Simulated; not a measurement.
Theory: DFT PBE, scalar-relativistic, plane waves, PAW. Settings: cutoff 420 eV, Γ-centred meshes spaced at most about 0.3 Å⁻¹, and about 0.25 Å⁻¹ or finer for metals (2π included), Gaussian smearing. No spin polarisation in the final relaxations.

These are static total energies at zero pressure.

Two relaxed structures of Cu₂Sn₃:

A.

Space group P-6m2 (No. 187). a = 3.443 Å, b = 3.443 Å, c = 21.134 Å, α = 90.00°, β = 90.00°, γ = 120.00°
```csv
atom,site,symmetry,x,y,z
Cu,1b,-6m2,0.0000,0.0000,0.5000
Cu,1c,-6m2,0.3333,0.6667,0.0000
Cu,2h,3m.,0.3333,0.6667,0.1843
Sn,2g,3m.,0.0000,0.0000,0.9076
Sn,2g,3m.,0.0000,0.0000,0.2755
Sn,2h,3m.,0.3333,0.6667,0.4096
```

B.

Space group P-3m1 (No. 164). a = 3.666 Å, b = 3.666 Å, c = 19.260 Å, α = 90.00°, β = 90.00°, γ = 120.00°
```csv
atom,site,symmetry,x,y,z
Cu,2d,3m.,0.3333,0.6667,0.0326
Cu,2d,3m.,0.3333,0.6667,0.2031
Sn,2d,3m.,0.3333,0.6667,0.8837
Sn,2d,3m.,0.3333,0.6667,0.4375
Sn,2d,3m.,0.3333,0.6667,0.7061
```

Question: Which would you expect to be lower, and how large is the difference?

Answer: B is lower, by 12 meV/atom. A has space group P-6m2 (No. 187), 21.7 Å³/atom and no gap on its mesh; B has space group P-3m1 (No. 164), 22.4 Å³/atom and no gap. Counting all near atoms (those within 1.25 times the shortest distance at each site; a plus sign parts nearer from farther groups; a slash parts the counts of unlike sites), A has Cu 6+6, Sn 3+6/6+6 and B has Cu 6+1/7, Sn 3+1/7/12. The lower one is the more open, so pressure narrows the difference. Even the lower one lies +0.17 eV/atom against the reference forms of the elements (uncorrected), so neither is stable at this level. In A, Cu on a site of symmetry -6m2 has 6 Sn at 2.76 Å and 6 Cu at 3.44 Å; Cu on a second site of symmetry -6m2 has 6 Sn at 2.79 Å; Sn on its first site has 6 Cu at 2.78–2.79 Å; 3 more sites not described. In B, Cu on its first site is surrounded by 3 Cu at 2.46 Å, 3 Sn at 2.66 Å and 1 Sn at 2.87 Å; around Cu on its second site lie 6 Sn at 2.70–2.75 Å; around Sn on its first site lie 6 Cu at 2.66–2.70 Å and 1 Cu at 2.87 Å; 2 more sites not described. Both come from invented guesses.

For metals, differences of a few meV/atom aren't resolved. Cells relaxed within their symmetry can be saddle points.

Time and hardware: of two of the runs behind this (PBE cell relaxation; inputs of 10 atoms), the shorter needed 24 min of wall time and the longer 26 min, on one thread of AMD EPYC (Zen 3). Launch command: `dft run input.yaml --threads 1 --pin off --max-ram 2560MiB --backend cpu --events-out ev --progress --plain --runs-dir out`. The hosts were shared, so the times are rough. The program was a development build.
